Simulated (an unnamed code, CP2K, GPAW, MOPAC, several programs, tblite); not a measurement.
# Rb3Sb from cheap methods to r2SCAN

Aim: run Rb3Sb through methods of unlike cost and see what each gets.

Computed with MOPAC, tblite, CP2K, GPAW, the unnamed code (versions at each run) (no spin polarisation, static lattice; gaps from single points on the cell relaxed beforehand with r²SCAN, unless a step's input says otherwise).

4 further runs of the same task are left out: 4 set aside as unsound or not needed.

### 1 The structure to begin with

Symmetry: Fm-3m, No. 225, cubic system. Conventional cell: a = 8.836 Å, b = 8.836 Å, c = 8.836 Å, α = 90.00°, β = 90.00°, γ = 90.00°. Rb (site symmetry -43m) has 4 Rb at 3.83 Å and 4 Sb at 3.83 Å as nearest neighbours. Rb (site symmetry m-3m) is surrounded by 8 Rb at 3.83 Å. Around Sb (site symmetry m-3m) lie 8 Rb at 3.83 Å.

As a file:

```
CELL_PARAMETERS angstrom
0.00000 4.41816 4.41816
4.41816 0.00000 4.41816
4.41816 4.41816 0.00000
ATOMIC_POSITIONS crystal
Rb 0.25000 0.25000 0.25000
Rb 0.75000 0.75000 0.75000
Rb 0.50000 0.50000 0.50000
Sb 0.00000 0.00000 0.00000
```

The structure type (cubic alkali pnictide (D0_3 / full Heusler)) is imposed and need not be the compound's stable one.

**Question.** The methods are PM6, PM7, GFN1-xTB (tblite), GFN2-xTB (tblite), PBE/DZVP, PBE/single-zeta, PBE/SZV, coarse PBE, GLLB-SC, PBE, r2SCAN. What gap does r2SCAN give on this cell, and which other methods (full PBE left aside) come nearest to r2SCAN and farthest in gap?

| quantity | value |
| --- | --- |
| r2SCAN | gap 1.05 eV, 43.12 Å³/atom, B₀ 13 GPa |
| gap: nearest and farthest of the other methods | PBE/DZVP (-0.54 eV), GFN2-xTB (tblite) (+2.62 eV) |

In words: Among the 6 methods compared for the gap (full PBE left aside), PBE/DZVP is nearest to r2SCAN and GFN2-xTB (tblite) farthest. A minimal basis or a coarse cutoff and mesh shifts results by its own error, so closeness to r2SCAN can be chance. Cluster runs see only the k-points that fold onto the zone centre, so their gaps can miss the band edges. GLLB-SC is compared with its derivative discontinuity added. GFN1-xTB (tblite), PM7, PM6 ended in an unphysical state and are left out of the comparison. No volume is given for GFN2-xTB (tblite), PBE/single-zeta, PBE/SZV, coarse PBE, which can hide a larger miss. CPU times on this cell: r2SCAN (12 s). PBE/SZV disagrees with r2SCAN even on whether there is a gap. r2SCAN is a yardstick, not the truth: it usually gives gaps below the measured ones. Spin-orbit coupling is left out throughout.

Hardware for the timed runs behind this: 1 to 2 threads of Arm Neoverse V1. The hosts were shared with other jobs. The unnamed code was a development build.
